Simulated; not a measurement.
**Li2O: energies, forces and stress near the listed structure**

Aim: see how energy, forces, stress and gap of Li2O answer to further strains and shifts, swapped elements, distortions that keep the symmetry, other functionals. Nothing is relaxed unless a step says so.

Program: an electronic-structure code. Level of theory: DFT PBEsol, scalar-relativistic, plane waves, PAW. These are calculated values, not measurements.

1 further run of the same task is left out (set aside as unsound or not needed).

**1. The structure to begin with**

Symmetry: Fm-3m, No. 225, cubic system. The conventional cell has a = 4.619 Å, b = 4.619 Å, c = 4.619 Å, α = 90.00°, β = 90.00°, γ = 90.00°. Li (site symmetry -43m) has 4 O at 2.00 Å as nearest neighbours. Around O (site symmetry m-3m) lie 8 Li at 2.00 Å.

As a file:

```xyz
3
Lattice="0.0000 2.3095 2.3095 2.3095 0.0000 2.3095 2.3095 2.3095 0.0000" Properties=species:S:1:pos:R:3 pbc="T T T"
Li    1.1548    1.1548    1.1548
Li    3.4643    3.4643    3.4643
O     0.0000    0.0000    0.0000
```

The structure comes from the Crystallography Open Database.

**2. Another functional, on a distorted cell: LDA**

What differs from the listed cell: strain xx, yy, zz, yz, xz, xy = -1.1, -1.1, -1.1, +0.0, +0.0, +0.0 %.

input.yaml

```yaml
crystal:
  lattice:
    - [0.0, 2.28418788, 2.28418788]
    - [2.28418788, 0.0, 2.28418788]
    - [2.28418788, 2.28418788, 0.0]
  atoms:
    - { symbol: Li, position: [0.25, 0.25, 0.25] }
    - { symbol: Li, position: [0.75, 0.75, 0.75] }
    - { symbol: O, position: [0.0, 0.0, 0.0] }
basis:
  ecutwfc: 420
kpoints:
  mp_grid: { grid: [8, 8, 8] }
hamiltonian:
  xc: lda
scf:
  occupations: { method: gaussian, width: 0.02 }
output:
  forces: true
  stress: true
  eigenvalues: true
  populations: true
```

Run with:

```sh
$ dft run input.yaml --threads 1 --pin off --max-ram 1331MiB --backend cpu --events-out ev --progress --plain --runs-dir out
```

**3. A distortion that keeps the symmetry**

input.yaml: that of step 2 with these lines changed.

```diff
@@ -2,5 +2,5 @@
   lattice:
-    - [0.0, 2.28418788, 2.28418788]
-    - [2.28418788, 0.0, 2.28418788]
-    - [2.28418788, 2.28418788, 0.0]
+    - [0.0, 2.36243374, 2.36243374]
+    - [2.36243374, 0.0, 2.36243374]
+    - [2.36243374, 2.36243374, 0.0]
   atoms:
@@ -14,3 +14,3 @@
 hamiltonian:
-  xc: lda
+  xc: pbesol
 scf:
@@ -21,2 +21 @@
   eigenvalues: true
-  populations: true
```

**4. A distortion that keeps the symmetry**

input.yaml: that of step 3 with these lines changed.

```diff
@@ -2,5 +2,5 @@
   lattice:
-    - [0.0, 2.36243374, 2.36243374]
-    - [2.36243374, 0.0, 2.36243374]
-    - [2.36243374, 2.36243374, 0.0]
+    - [0.0, 2.29661299, 2.29661299]
+    - [2.29661299, 0.0, 2.29661299]
+    - [2.29661299, 2.29661299, 0.0]
   atoms:
```

**5. A change within the space group**

input.yaml: that of step 4 with these lines changed.

```diff
@@ -2,5 +2,5 @@
   lattice:
-    - [0.0, 2.29661299, 2.29661299]
-    - [2.29661299, 0.0, 2.29661299]
-    - [2.29661299, 2.29661299, 0.0]
+    - [0.0, 2.324350085, 2.324350085]
+    - [2.324350085, 0.0, 2.324350085]
+    - [2.324350085, 2.324350085, 0.0]
   atoms:
```

**6. Substitution of an element, cell strained: O → Se, first probe**

input.yaml

```yaml
crystal:
  lattice:
    - [0.0, 2.6160820798, 2.6160820798]
    - [2.6160820798, 0.0, 2.6160820798]
    - [2.6160820798, 2.6160820798, 0.0]
  atoms:
    - { symbol: Li, position: [0.25, 0.25, 0.25] }
    - { symbol: Li, position: [0.75, 0.75, 0.75] }
    - { symbol: Se, position: [0.0, 0.0, 0.0] }
basis:
  ecutwfc: 420
kpoints:
  mp_grid: { grid: [6, 6, 6] }
hamiltonian:
  xc: pbesol
scf:
  occupations: { method: gaussian, width: 0.1 }
output:
  forces: true
  stress: true
  eigenvalues: true
```

**7. One element swapped, cell strained: O → Se**

input.yaml: that of step 6 with these lines changed.

```diff
@@ -12,3 +12,3 @@
 kpoints:
-  mp_grid: { grid: [6, 6, 6] }
+  mp_grid: { grid: [10, 10, 10] }
 hamiltonian:
@@ -16,3 +16,3 @@
 scf:
-  occupations: { method: gaussian, width: 0.1 }
+  occupations: { method: gaussian, width: 0.02 }
 output:
```

**8. A distortion of lower symmetry**

input.yaml

```yaml
crystal:
  lattice:
    - [-0.058222495, 2.10829636, 2.247720875]
    - [2.245734705, -0.05792226, 2.24742064]
    - [2.26682044, 2.12908186, -0.079007995]
  atoms:
    - { symbol: Li, position: [0.184003031, 0.262738688, 0.2468737822] }
    - { symbol: Li, position: [0.764594068, 0.7446460273, 0.7655683048] }
    - { symbol: O, position: [0.0514029011, -0.0073847153, -0.012442087] }
basis:
  ecutwfc: 420
kpoints:
  mp_grid: { grid: [8, 8, 8] }
hamiltonian:
  xc: pbesol
scf:
  occupations: { method: gaussian, width: 0.02 }
output:
  forces: true
  stress: true
  eigenvalues: true
```

**9. A change within a subgroup**

input.yaml

```yaml
crystal:
  lattice:
    - [-0.032633235, 2.412249655, 2.377607155]
    - [2.412249655, -0.032633235, 2.377607155]
    - [2.42017124, 2.42017124, -0.04055482]
  atoms:
    - { symbol: Li, position: [0.2435441248, 0.2435441248, 0.2762359726] }
    - { symbol: Li, position: [0.77255402, 0.77255402, 0.7001439258] }
    - { symbol: O, position: [-0.0160981448, -0.0160981448, 0.0236201016] }
basis:
  ecutwfc: 420
kpoints:
  mp_grid: { grid: [8, 8, 8] }
hamiltonian:
  xc: pbesol
scf:
  occupations: { method: gaussian, width: 0.02 }
output:
  forces: true
  stress: true
  eigenvalues: true
```

Q: Predict the outcome of this session. Wanted: for each run, case; energy; pressure; largest force.

As calculated:

| step | case | energy (meV/atom) | pressure (GPa) | largest force (eV/Å) | gap on the mesh (eV) |
| --- | --- | --- | --- | --- | --- |
| 2 | another functional, on a distorted cell: LDA | n/a | -4.2 | 0.00 | 4.87 |
| 3 | a distortion that keeps the symmetry | +0.0 | -6.5 | 0.00 | 4.68 |
| 4 | a distortion that keeps the symmetry | -16.9 | -0.7 | 0.00 | 4.86 |
| 5 | a change within the space group | -13.1 | -3.4 | 0.00 | 4.80 |
| 7 | one element swapped, cell strained: O → Se | n/a | 28.3 | 0.00 | 2.22 |
| 8 | a distortion of lower symmetry | +108.6 | 11.5 | 2.03 | 4.87 |
| 9 | a change within a subgroup | +66.0 | -9.0 | 0.84 | 4.04 |

Energies are counted from step 3, with the smearing taken to zero. Other atoms or functionals have another zero of energy (n/a). 

What this shows: Among the distorted cells of the listed formula and level the largest force, 2.03 eV/Å, acts on Li1 in step 8. Among the distorted cells of the listed formula and level the gap runs from 4.04 eV to 4.87 eV.

The gaps are Kohn-Sham values of a semilocal functional, not quasiparticle or optical gaps. Such gaps usually fall short of the measured ones.

Wall times with 3 atoms in the input: LDA single point, 2 s; PBEsol single point (7 runs), 1.6 to 12 s each. They ran on one thread (processor not recorded). The times give a sense of scale, and aren't a controlled comparison. The program was a development build.
